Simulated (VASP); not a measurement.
# YSb: single point with PBE

The system is YSb.

```
CELL_PARAMETERS angstrom
3.80243 0.00000 0.00000
0.00000 3.80243 0.00000
0.00000 0.00000 3.80243
ATOMIC_POSITIONS crystal
Y 0.00000 0.00000 0.00000
Sb 0.50000 0.50000 0.50000
```

The cell was built by a generator and needn't be a form met in nature.

* Program: VASP 6.6.1
* Task: single point
* Functional: PBE
* Potentials or basis: VASP PAW PBE potentials, release 64 (Y_sv, Sb)
* Cutoff: 520 eV
* k mesh: 6 × 6 × 6
* Occupations: fermi-dirac, width 0.02 eV
* Spin: no spin polarisation
* Dipole correction: no
* Further INCAR settings: ALGO = Fast; EDIFF = 1e-07; NBANDS = 15

* Pressure: 0.1 GPa
* Band gap on the k mesh: none (metal or under the smearing width)

Levels at points of the mesh, in eV from the Fermi level:
```csv
k point,band 5,band 6,band 7,band 8,band 9,band 10,band 11,band 12
"(0.00, 0.00, 0.00)",-10.58,-0.69,-0.69,0.33,0.33,0.33,3.02,3.02
"(0.50, 0.00, 0.00)",-9.16,-5.18,-0.73,-0.73,0.03,3.20,4.03,4.98
"(0.50, 0.50, 0.00)",-8.73,-3.16,-3.16,-0.92,1.59,1.59,1.80,2.63
"(0.50, 0.50, 0.50)",-7.44,-3.80,-3.80,-3.80,2.75,2.75,2.75,4.47
```

Run time: 14 s on 1 thread of AMD EPYC 9R45 (Zen 5), on a shared host, peak memory 0.14 GiB.

The run has no spin-orbit coupling, so splittings on Sb are missing.
